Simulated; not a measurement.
**Ga started on a Ge site in diamond Ge, 64 atoms, charge 0**

All numbers come from an electronic-structure code (PAW, plane waves, no spin–orbit coupling) at the single k point (¼, ¼, ¼) without its symmetry partners. The atoms were relaxed with PBEsol in a fixed cell; other functionals are single points on those atoms unless said otherwise. The valence top and gap of the host come from its small cell on a dense mesh, with the band extrema sought between the mesh points, lined up by the mean potential, PBEsol gap 0.00 eV, r²SCAN gap 0.35 eV.

Relaxed structure:

```
Ge Ga
1.0
    11.35118    0.00000    0.00000
     0.00000   11.35118    0.00000
     0.00000    0.00000   11.35118
Ge Ga
63 1
Direct
  0.99973 0.00059 0.00057
  0.99945 0.00003 0.50124
  0.99942 0.50075 0.00032
  0.99940 0.50029 0.50026
  0.49986 0.99995 0.00047
  0.49944 0.00021 0.50027
  0.49950 0.50011 0.00006
  0.12537 0.12524 0.12525
  0.12512 0.12479 0.62468
  0.12511 0.62462 0.12462
  0.12615 0.62455 0.62448
  0.62492 0.12474 0.12454
  0.62508 0.12518 0.62489
  0.62506 0.62489 0.12501
  0.62315 0.62287 0.62249
  0.24992 0.25093 0.00110
  0.25042 0.25111 0.50249
  0.24985 0.75029 0.00024
  0.24979 0.75014 0.49867
  0.74956 0.25058 0.00016
  0.74928 0.25038 0.49911
  0.74940 0.75026 0.99981
  0.74892 0.74976 0.50143
  0.37555 0.37548 0.12610
  0.37691 0.37580 0.62481
  0.37498 0.87569 0.12491
  0.37509 0.87411 0.62485
  0.87570 0.37484 0.12496
  0.87451 0.37498 0.62491
  0.87520 0.87466 0.12469
  0.87493 0.87434 0.62454
  0.25021 0.00135 0.25099
  0.24990 0.00017 0.75028
  0.25057 0.50247 0.25099
  0.24983 0.49893 0.75047
  0.74974 0.00020 0.25038
  0.74971 0.99999 0.75016
  0.74930 0.49933 0.25030
  0.74906 0.50172 0.74942
  0.37557 0.12659 0.37560
  0.37497 0.12459 0.87617
  0.37725 0.62405 0.37624
  0.37531 0.62518 0.87413
  0.87570 0.12479 0.37509
  0.87518 0.12499 0.87473
  0.87457 0.62516 0.37489
  0.87489 0.62443 0.87468
  0.00060 0.25089 0.25120
  0.99982 0.25048 0.75018
  0.00001 0.75023 0.25042
  0.99993 0.74969 0.74999
  0.50180 0.25095 0.25085
  0.49803 0.24947 0.75075
  0.49811 0.75007 0.25002
  0.50134 0.74956 0.74946
  0.12655 0.37587 0.37567
  0.12480 0.37514 0.87549
  0.12498 0.87579 0.37499
  0.12499 0.87493 0.87478
  0.62444 0.37648 0.37618
  0.62493 0.37499 0.87398
  0.62486 0.87447 0.37471
  0.62438 0.87503 0.87474
  0.49862 0.49952 0.50068
```

Chemical potentials μ are those of reference phases of the elements at zero temperature by the same functional (the usual solids, diamond for C, grey Sn, and the molecules H2, N2, O2, F2, Cl2, Br2 and S8).

```csv
functional,E(defect) − E(host) − Σ nμ + q·E_VBM (eV),monopole (eV),alignment (eV),formation energy at E_F = VBM (eV),moment (μB),"wall time, shared host"
PBEsol,0.21,0.00,0.00,0.21,0.4,13 s on NVIDIA GB300 (relaxation)
```

**Question.** Estimate the formation energy and moment that r²SCAN gives on these atoms.

**Answer.** 0.22 eV at E_F = VBM, moment 1.0 μB.

r²SCAN one-electron levels near the gap (the ten most localised at most), from the host's valence top:

```
level (eV)  spin  filling  atoms sharing it  element of the atom with most weight
     -0.29    up     0.98              60.2                                spread
     -0.22  down     0.03              58.4                                spread
      0.61    up     0.00              62.9                                spread
      0.61  down     0.00              63.0                                spread
```

One k point and a cell of this size can leave errors of several tenths of an eV in such numbers.
